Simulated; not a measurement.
All numbers below come from DFT PBE, scalar-relativistic, plane waves, PAW. Settings: cutoff 420 eV, Γ-centred meshes spaced at most about 0.3 Å⁻¹, and about 0.25 Å⁻¹ or finer for metals (2π included), Gaussian smearing. No spin polarisation.

All energies are static (0 K, no zero-point motion).

Compare these two cells of HfTe₅Mo, each relaxed at this level.

A.

```cif
data_structure
_symmetry_space_group_name_H-M 'P3m1'
_symmetry_Int_Tables_number 156
_cell_length_a 3.6291
_cell_length_b 3.6291
_cell_length_c 17.9701
_cell_angle_alpha 90.000
_cell_angle_beta 90.000
_cell_angle_gamma 120.000
_cell_volume 204.97
loop_
_atom_site_label
_atom_site_type_symbol
_atom_site_symmetry_multiplicity
_atom_site_Wyckoff_symbol
_atom_site_fract_x
_atom_site_fract_y
_atom_site_fract_z
_atom_site_occupancy
Hf1 Hf 1 a 0.00000 0.00000 0.98993 1
Te1 Te 1 b 0.33333 0.66667 0.09937 1
Te2 Te 1 c 0.66667 0.33333 0.88216 1
Te3 Te 1 a 0.00000 0.00000 0.31363 1
Te4 Te 1 a 0.00000 0.00000 0.51189 1
Te5 Te 1 b 0.33333 0.66667 0.71043 1
Mo1 Mo 1 b 0.33333 0.66667 0.41258 1
```

B.

```cif
data_structure
_symmetry_space_group_name_H-M 'P2_1/m'
_symmetry_Int_Tables_number 11
_cell_length_a 6.0793
_cell_length_b 3.7206
_cell_length_c 18.6651
_cell_angle_alpha 90.000
_cell_angle_beta 94.453
_cell_angle_gamma 90.000
_cell_volume 420.91
loop_
_atom_site_label
_atom_site_type_symbol
_atom_site_symmetry_multiplicity
_atom_site_Wyckoff_symbol
_atom_site_fract_x
_atom_site_fract_y
_atom_site_fract_z
_atom_site_occupancy
Hf1 Hf 2 e 0.27216 0.25000 0.59168 1
Te1 Te 2 e 0.88654 0.25000 0.88934 1
Te2 Te 2 e 0.59984 0.25000 0.07801 1
Te3 Te 2 e 0.53499 0.75000 0.68602 1
Te4 Te 2 e 0.05293 0.75000 0.68529 1
Te5 Te 2 e 0.24283 0.75000 0.47005 1
Mo1 Mo 2 e 0.17888 0.25000 0.00679 1
```

Question: Which form is favoured at zero pressure, and by what margin per atom?

Answer: B is lower, by 127 meV/atom. A has space group P3m1 (No. 156), 29.3 Å³/atom and no gap on its mesh; B has space group P2_1/m (No. 11), 30.1 Å³/atom and no gap. Counting Te atoms around Hf and Mo (those within 1.25 times the shortest such distance or 1.15 times the sum of covalent radii; a plus sign parts nearer from farther groups), A has Hf 6, Mo 6 and B has Hf 6+2, Mo 6. B holds Te–Te pairs (shortest 2.93 Å); in A the shortest Te–Te distance is 3.56 Å. Both come from invented guesses.

No dispersion correction is applied, so the spacing and binding between layers, chains or molecules are poorly described (P3m1, P2_1/m), and this can change margins and order among such cells. These runs have no spin–orbit coupling, which can matter for Hf and Te. Cells relaxed within their symmetry can be saddle points.
